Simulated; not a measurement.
In2BiP, ordered on the zincblende lattice with 4 atoms a cell was relaxed with r2SCAN, strained in 2 ways (changes of length per length), its atoms relaxed again with r2SCAN, and run with r2SCAN in a PAW code. Simulation only: spin-unpolarised, and no claim that this is the phase found in nature.

Isotropic +4.07 % on every length. Input:
```yaml
crystal:
  lattice:
    - [2.3217301412, 1.340451522, 7.6658139037]
    - [-2.3217301412, 1.340451522, 7.6658139037]
    - [0.0, -2.680903044, 7.6658139037]
  atoms:
    - { symbol: P, position: [0.0003372066, 0.0003372066, 0.0003372066] }
    - { symbol: Bi, position: [0.5006894431, 0.5006894431, 0.5006894431] }
    - { symbol: In, position: [0.6337748342, 0.6337748342, 0.6337748342] }
    - { symbol: In, position: [0.1151985161, 0.1151985161, 0.1151985161] }
kpoints:
  mp_grid: { grid: [6, 6, 6] }
  band_path:
    path:
      - [0.0, 0.0, 0.0]
      - [-0.5, -0.5, -0.5]
      - [-0.5, -0.1870509018, -0.8129490982]
      - [-0.1870509018, 0.1870509018, -0.5]
      - [0.0, 0.0, -0.5]
      - [0.0, 0.3435254509, -0.3435254509]
      - [-0.3435254509, 0.0, -0.6564745491]
      - [-0.5, 0.0, -0.5]
      - [-0.5, -0.4687050902, -0.5312949098]
    npoints: 1
hamiltonian:
  xc: r2scan
scf:
  occupations: { method: fermi_dirac, width: 0.02 }
  n_extra_bands: 5
output:
  forces: true
  stress: true
  eigenvalues: true
```

Main results, then levels in eV from the Fermi energy at the points of the path (names of the unstrained zone, bands numbered from 0):
```
Crystal: 4 atoms, lattice volume = 143.144 Å³
Basis set: ecut = 500 eV, 3645 PW (Γ), FFT grids on a1−a3, a2−a3, a3
Symmetry: 6 space group operations
Space group: R3m (ITA 160)
k-points: 32 of 216 (time reversal used)
Free energy (F): -24394.138070 eV
Fermi energy:    5.871344 eV
--- Forces (eV/Å), atoms counted from 1 ---
  atom   1  P       0.00000      0.00000      0.00273
  atom   2  Bi      0.00000      0.00000      0.00098
  atom   3  In      0.00000      0.00000      0.00101
  atom   4  In      0.00000      0.00000    -0.00460
--- Stress (GPa, compression-positive) ---
       -4.146182       0.000000       0.000000
        0.000000      -4.146182       0.000000
        0.000000       0.000000      -4.342992
  P = ⅓ Tr σ = -4.2118 GPa (-42.118 kbar)
```
```tsv
point	band_20	band_21	band_22	band_23	band_24	band_25
Γ	-1.597	-0.675	0.104	0.104	0.434	3.200
T	-1.601	-0.200	-0.082	-0.082	1.119	3.626
H₂	-2.707	-2.186	-1.679	1.561	2.013	3.206
H₀	-2.707	-2.186	-1.679	1.561	2.013	3.206
L	-2.571	-2.394	-1.245	1.195	2.121	3.261
S₀	-2.706	-2.223	-1.695	1.549	2.237	3.351
S₂	-2.706	-2.223	-1.695	1.549	2.237	3.351
F	-2.425	-1.233	-0.951	0.042	1.301	1.466
(-1/2,-0.469,-0.531)	-1.636	-0.359	-0.129	-0.010	1.387	3.394
```

With r2SCAN the bands overlap by 0.19 eV (counted from 1, band 23 peaks at Γ and band 24 bottoms out at T): no gap. At this geometry r2SCAN finds -4.21 GPa, compression counted positive: its own equilibrium volume is smaller.

Uniaxial -1.3 % along x, other directions held. These blocks change:
```yaml
crystal:
  lattice:
    - [2.2019291336, 1.2880287518, 7.3660170113]
    - [-2.2019291336, 1.2880287518, 7.3660170113]
    - [0.0, -2.5760575036, 7.3660170113]
  atoms:
    - { symbol: P, position: [-0.0013760878, -0.0013760878, -0.0002758338] }
    - { symbol: Bi, position: [0.5010839922, 0.5010839922, 0.5047090839] }
    - { symbol: In, position: [0.6347195646, 0.6347195646, 0.6328466318] }
    - { symbol: In, position: [0.1155725309, 0.1155725309, 0.112720118] }
```

```
Crystal: 4 atoms, lattice volume = 125.347 Å³
Basis set: ecut = 500 eV, 3187 PW (Γ), FFT grids on a1−a2, a1−a3, a1
Symmetry: 2 space group operations
Space group: Cm (ITA 8)
k-points: 68 of 216 (time reversal used)
Free energy (F): -24394.371432 eV
Fermi energy:    7.575286 eV
--- Forces (eV/Å), atoms counted from 1 ---
  atom   1  P       0.00000    -0.00097      0.00095
  atom   2  Bi      0.00000      0.00016    -0.00128
  atom   3  In      0.00000      0.00105      0.00042
  atom   4  In      0.00000    -0.00023     0.00000
--- Stress (GPa, compression-positive) ---
        0.998415       0.000000       0.000000
        0.000000       0.493070      -0.093919
        0.000000      -0.093919       0.361003
  P = ⅓ Tr σ = 0.6175 GPa (6.175 kbar)
```
```tsv
point	band_20	band_21	band_22	band_23	band_24	band_25
Γ	-1.171	-0.884	0.066	0.178	0.656	3.026
T	-1.985	-0.206	-0.142	-0.060	1.534	3.500
H₂	-3.274	-2.674	-2.128	1.592	1.900	3.254
H₀	-3.286	-2.678	-2.128	1.612	1.912	3.197
L	-3.156	-2.945	-1.434	1.150	2.359	3.222
S₀	-3.282	-2.729	-2.144	1.517	2.356	3.209
S₂	-3.282	-2.729	-2.144	1.517	2.356	3.209
F	-2.971	-1.577	-1.201	0.087	0.932	1.339
(-1/2,-0.469,-0.531)	-2.041	-0.445	-0.131	0.034	1.810	3.356
```

With r2SCAN the bands overlap by 0.13 eV (counted from 1, band 23 peaks at Γ and band 24 bottoms out at T): no gap. With the atoms held, the mean pressure is +0.62 GPa (compression positive).

Spin-orbit coupling is left out, which matters wherever the heavy atoms make up the band edges.

Where bands overlap the cell is a metal at that level, and these k meshes limit energies, forces and stress. Overlaps of a few tenths of an eV in semilocal functionals can be an artefact that a hybrid or GW lifts.

Time and hardware: of two timed runs behind this (r2SCAN single point; inputs of 4 atoms), the shorter needed 9.9 s of wall time and the longer 16 s, on 4 threads (processor not recorded). The program was a development build.
